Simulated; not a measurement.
Input

```yaml
crystal:
  lattice:
    - [0.0, 1.8346689333, 1.8346689333]
    - [1.8346689333, 0.0, 1.8346689333]
    - [1.8346689333, 1.8346689333, 0.0]
  atoms:
    - { symbol: Fe, position: [0.0, 0.0, 0.0], spin: 2.687 }
hamiltonian:
  xc: revpbe
  pseudopotentials:
    kind: paw
    paw:
      Fe: "pseudopotentials/Fe.paw"
basis:
  ecutwfc: 420
  fft_grid_basis: typed
kpoints:
  mp_grid: { grid: [17, 17, 17], shift: [0, 0, 0] }
magnetization:
  spin_polarized: true
scf:
  occupations: { method: fermi_dirac, width: 0.05 }
  lower_state_search: "off"
output:
  stress: true
```

Output

```
Engine: dft, aarch64-unknown-linux-gnu
Pseudopotentials: kind: paw
Pseudopotential: Fe, paw, valence charge 16, recommended cutoff 420 eV (normal) 
Functional definition: revPBE
  parameter kappa = 1.245
  parameter beta = 0.06672455060314922
  exchange = pbe_x(kappa = kappa, mu = beta*pi^2/3)
  correlation = pbe_c(beta = beta)
Crystal: 1 atoms, lattice volume = 12.351 Å³
Basis set: ecut = 420 eV, 259 PW (Γ)
Bands: 14, of which v1, the nominal top of the filled ones, is band 8 counted from 1 (7 counted from 0)
Symmetry: 48 space group operations
Space group: Fm-3m (ITA 225), of the structure as read, at distance tolerance 2.3e-5 Å
Magnetic group: BNS 225.116 (UNI 1618), of the structure as read, at distance tolerance 2.3e-5 Å
k-points: 165 of 4913
Non-local potential: Fe, projectors of the file, l = 0: 3, l = 1: 2, l = 2: 3, l = 3: 1
PAW form: soft (Blöchl's): semilocal exchange-correlation on the pseudo side does not see the compensation charge
PAW frozen core: Fe, regenerated for the run's functional, and the local potential with it (the file was generated under x = pbe(κ = 0.804, μ = 0.2195149727645171), c = pbe(β = 0.06672455060314922))
PAW one-centre angular grid: Fe, 590 points (default); XC on 64 Gauss nodes
Initial density: superposition of atomic densities (chi_scale 0.1, normalization cell)
Starting moments: Σ|m| = 2.687 μB on 1 of 1 site
Initial wavefunctions: pseudopotential atomic-orbital guess
Functional: x = revpbe(κ = 1.245, μ = 0.2195149727645171), c = pbe(β = 0.06672455060314922)
iter 1 solved again at ethr=9.82e-4 eV; its pass at ethr=3.10e-3 eV (dr2=1.57e-1 eV) is discarded
SCF iter   1: F=—  HF=-4483.583339 eV  |F-HF|=—  |Δ(HF+E_count)|=         —  Δρ=4.10e-2 (↑1.61e-2 ↓4.10e-2)  dr2=1.57e-1  dr2_m=4.80e-2  M=2.541 μB ∫|m|=2.556 μB  β_m=1.00  ethr=9.82e-4  ⟨swp⟩=1.0  Hψ=29041  notcnv=0
SCF iter   2: F=—  HF=-4483.682679 eV  |F-HF|=—  |Δ(HF+E_count)|=   9.93e-2  Δρ=1.60e-2 (↑1.43e-2 ↓1.60e-2)  dr2=5.07e-3  dr2_m=2.17e-2  M=2.556 μB ∫|m|=2.635 μB  β_m=1.00  ethr=9.82e-4  ⟨swp⟩=2.3  Hψ=8048  notcnv=0
SCF iter   3: F=—  HF=-4483.694766 eV  |F-HF|=—  |Δ(HF+E_count)|=   1.21e-2  Δρ=8.99e-3 (↑4.61e-3 ↓8.99e-3)  dr2=5.60e-3  dr2_m=2.38e-3  M=2.568 μB ∫|m|=2.674 μB  β_m=1.00  ethr=3.17e-5  ⟨swp⟩=2.1  Hψ=9603  notcnv=0  defer=72
SCF iter   4: F=—  HF=-4483.717307 eV  |F-HF|=—  |Δ(HF+E_count)|=   2.25e-2  Δρ=4.50e-3 (↑4.50e-3 ↓2.36e-3)  dr2=4.21e-4  dr2_m=1.31e-3  M=2.590 μB ∫|m|=2.704 μB  β_m=0.30  ethr=3.17e-5  ⟨swp⟩=2.4  Hψ=8482  notcnv=0  defer=88
Mixer restart at iter 4: flushing history
spin-set hold released at iteration 4 (site moments contracting): the magnetisation degrees of freedom join the quasi-Newton model from the next iteration; the mixer history was flushed
SCF iter   5: F=—  HF=-4483.739346 eV  |F-HF|=—  |Δ(HF+E_count)|=   2.20e-2  Δρ=4.97e-3 (↑4.97e-3 ↓3.57e-3)  dr2=1.72e-4  dr2_m=2.05e-3  M=2.603 μB ∫|m|=2.720 μB  β_m=0.65  ethr=2.63e-6  ⟨swp⟩=2.2  Hψ=6699  notcnv=0  defer=88
SCF iter   6: F=—  HF=-4483.763183 eV  |F-HF|=—  |Δ(HF+E_count)|=   2.38e-2  Δρ=2.83e-3 (↑2.78e-3 ↓2.83e-3)  dr2=5.37e-6  dr2_m=8.88e-4  M=2.643 μB ∫|m|=2.769 μB  β_m=0.82  ethr=1.07e-6  ⟨swp⟩=2.0  Hψ=9021  notcnv=0  defer=89
SCF iter   7: F=—  HF=-4483.763453 eV  |F-HF|=—  |Δ(HF+E_count)|=   2.70e-4  Δρ=7.05e-4 (↑2.43e-4 ↓7.05e-4)  dr2=1.88e-5  dr2_m=2.50e-5  M=2.647 μB ∫|m|=2.776 μB  β_m=0.75  ethr=3.36e-8  ⟨swp⟩=2.0  Hψ=7488  notcnv=0  defer=89
SCF iter   8: F=—  HF=-4483.763481 eV  |F-HF|=—  |Δ(HF+E_count)|=   2.74e-5  Δρ=6.97e-4 (↑6.97e-4 ↓4.43e-4)  dr2=1.02e-4  dr2_m=1.90e-6  M=2.648 μB ∫|m|=2.778 μB  β_m=0.50  ethr=3.36e-8  ⟨swp⟩=2.1  Hψ=7307  notcnv=0  defer=89
SCF iter   9: F=—  HF=-4483.763456 eV  |F-HF|=—  |Δ(HF+E_count)|=   2.52e-5  Δρ=3.76e-5 (↑3.05e-5 ↓3.76e-5)  dr2=4.39e-8  dr2_m=1.04e-7  M=2.648 μB ∫|m|=2.778 μB  β_m=0.75  ethr=6.25e-10  ⟨swp⟩=3.1  Hψ=18506  notcnv=0
iter 10 did not close the SCF: its close was put off for a magnetic moment that had not settled (scf_convergence_deferred on its scf_iter line)
SCF iter  10: F=-4483.763456 eV  HF=-4483.763456 eV  |F-HF|=8.67e-9  |Δ(HF+E_count)|=   1.72e-7  Δρ=1.90e-5 (↑1.90e-5 ↓1.82e-5)  dr2=1.08e-10  dr2_m=3.91e-8  M=2.648 μB ∫|m|=2.778 μB  β_m=0.84  ethr=2.74e-10  ⟨swp⟩=3.3  Hψ=11638  notcnv=0
SCF iter  11: F=-4483.763456 eV  HF=-4483.763456 eV  |F-HF|=4.09e-11  |Δ(HF+E_count)|=   1.31e-8  Δρ=1.49e-6 (↑5.20e-7 ↓1.49e-6)  dr2=1.02e-10  dr2_m=9.96e-11  M=2.648 μB ∫|m|=2.778 μB  ethr=1.00e-12  ⟨swp⟩=1.0  Hψ=13524  notcnv=0
SCF 1 converged in 11 iterations: F = -4483.763456 eV  dr2 = 1.02e-10
SCF converged after 11 iterations
Magnetization: 2.6479 μB (9.3240 up, 6.6760 down)
Absolute magnetization: 2.7776 μB (∫|ρ↑−ρ↓|, with the PAW one-centre terms)
Spin contamination: 0.0523 ħ² per cell (⟨S²⟩ above its minimum at these occupations)
Per-site moments (μB) at R_I (Å): [(2.7028888582105686, 1.0702781462741937)]
Free energy (F): -4483.763456 eV
Harris-Foulkes:  -4483.763456 eV  (|F-HF|=4.09e-11)
Internal energy: -4483.754675 eV  (E = F + TS)
E sigma→0 (E₀):  -4483.759066 eV
Entropy (-TS):   -0.008780 eV (-8.780 meV/atom)
Fermi energy:    17.087146 eV
--- Per-component energies (eV) ---
  E_band       = -236.412369
  E_kinetic    = 347.604047
  E_local      = -2167.978829  (includes V_loc(G=0)·N_el)
  E_nonlocal   = 220.610842
  E_hartree    = 907.203935
  E_xc         = -116.994532
  E_vxc        = -150.407748  (∫ρ·V_xc dr)
  E_paw        = -1371.132724  (= ΣΔE_a)
  E_vpaw       = -300.650024  (= ΣTr[D̂ρ^β])
  E_aug_tail   = 0.000863  (compensation charges beyond the density's cutoff)
  E_ewald      = -2303.033961
  E_core_change = -0.034316  (= ΣΔE_core)
  E_smearing   = -0.008780  (= −TS)
  E_closure    = 0.000000  (closes the sum)
  Σ components = -4483.763456   (vs F -4483.763456, Δ=0.00e0)
--- Stress (GPa, compression-positive) ---
        0.281713       0.000000      -0.000000
       -0.000000       0.281713      -0.000000
       -0.000000      -0.000000       0.281713
  P = ⅓ Tr σ = 0.2817 GPa (2.817 kbar)
```

The revPBE equation of state behind this took 3.5 s on 2 threads (processor not recorded). The program was a development build.
